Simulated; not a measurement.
# Ba$_{15}$O$_{16}$: reading a single point

```
Ba O
1.0
    -5.48480    5.48480    5.48480
     5.48480   -5.48480    5.48480
     5.48480    5.48480   -5.48480
Ba O
15 16
Direct
  0.00000 0.25000 0.75000
  0.00000 0.50000 0.50000
  0.00000 0.75000 0.25000
  0.25000 0.00000 0.75000
  0.25000 0.25000 0.50000
  0.25000 0.50000 0.25000
  0.25000 0.75000 0.00000
  0.50000 0.00000 0.50000
  0.50000 0.25000 0.25000
  0.50000 0.50000 0.00000
  0.50000 0.75000 0.75000
  0.75000 0.00000 0.25000
  0.75000 0.25000 0.00000
  0.75000 0.50000 0.75000
  0.75000 0.75000 0.50000
  0.50000 0.50000 0.50000
  0.50000 0.75000 0.25000
  0.50000 0.00000 0.00000
  0.50000 0.25000 0.75000
  0.75000 0.50000 0.25000
  0.74231 0.74231 0.00000
  0.74231 0.00000 0.74231
  0.75000 0.25000 0.50000
  0.00000 0.50000 0.00000
  0.00000 0.74231 0.74231
  0.00000 0.00000 0.50000
  0.00000 0.25769 0.25769
  0.25000 0.50000 0.75000
  0.25000 0.75000 0.50000
  0.25769 0.00000 0.25769
  0.25769 0.25769 0.00000
```

Level: r2SCAN, collinear spin; 500 eV; 3×3×3 Γ-centred mesh; fermi-dirac occupations (width 0.0354 eV); the program, fixed geometry.

Magnetic state (reached from a saved solution, and it need not be the lowest): O21 up, O22 up, O25 up, O27 up, O30 up, O31 up.

**Question.** Metal or insulator?

**Answer.** It is a metal, with about 11 states/eV a cell as the mean within 0.25 eV of the Fermi level, mostly O p (91 %).

**Question.** Where is the largest force?

**Answer.** The largest is on O21 (and as large on other atoms): 0.95 eV/Å, components (0.00, 0.00, -0.95). It makes 0° with the line to a nearest neighbour, Ba10 at 2.66 Å, pointing towards it.

**Question.** Describe some of the short contacts.

**Answer.** Ba–O at 2.66 Å: least valence density 0.25 e/Å³ and ELF 0.12 there. Both are smooth PAW fields, read partly inside the augmentation spheres.

**Question.** What does the stress say?

**Answer.** The pressure is 1.6 GPa (compression positive), so with the atoms held at these fractions the cell would first expand; the forces are large, so a full relaxation may end otherwise.

**Question.** How is the charge shared?

**Answer.** Bader charges in e: Ba +1.49, O -1.47 to -1.28. In the mean Ba gives up most and O takes most.

Origin: a cell with a point defect, so it need not be a known compound.

The run behind this (31 atoms in its input) took 63 s of wall time on 4 threads (processor not recorded). The program was a development build.
